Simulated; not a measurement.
## LaSi2, a known structure type with other elements, at an estimated volume

```xyz
6
Lattice="0.0000 4.4829 0.0000 4.4829 0.0000 0.0000 2.2414 2.2414 -6.9440" Properties=species:S:1:pos:R:3 pbc="T T T"
La    0.0000    0.0000    0.0000
La    2.2414    4.4829   -3.4720
Si    2.2414    2.2414   -1.1805
Si    4.4829    2.2414   -4.6524
Si    4.4829    2.2414   -2.2915
Si    4.4829    4.4829   -5.7635
```

The numbers come from plane-wave PAW DFT: PBE, no spin polarisation, 420 eV, 8×8×8 Γ-centred k points, fermi-dirac occupations (width 0.1 eV). Nothing was relaxed.

- Forces: The largest is on Si4 (and as large on other atoms): 0.15 eV/Å, components (0.00, 0.00, -0.15). It makes 180° with the line to a nearest neighbour, Si5 at 2.36 Å, pointing away from it.
- At the Fermi level: It is a metal, with about 3.1 states/eV a cell as the mean within 0.25 eV of the Fermi level, mostly La d (38 %), Si p (31 %) and La f (13 %).
- Charges: Bader charges in e: La +1.38, Si -0.69. In the mean La gives up most and Si takes most.
- Stress: The pressure is -4.2 GPa (compression positive), so with the atoms held at these fractions the cell would first shrink. The principal stresses -4.7, -4.7, -3.4 GPa differ, so its shape would change too.

Origin: a known structure type with other elements, at an estimated volume, so it need not be a known compound. Caveats: f levels without a U or exact exchange are poorly placed.

The run behind this (6 atoms in its input) needed 81 s (wall time) on one thread (processor not recorded). The program was a development build.
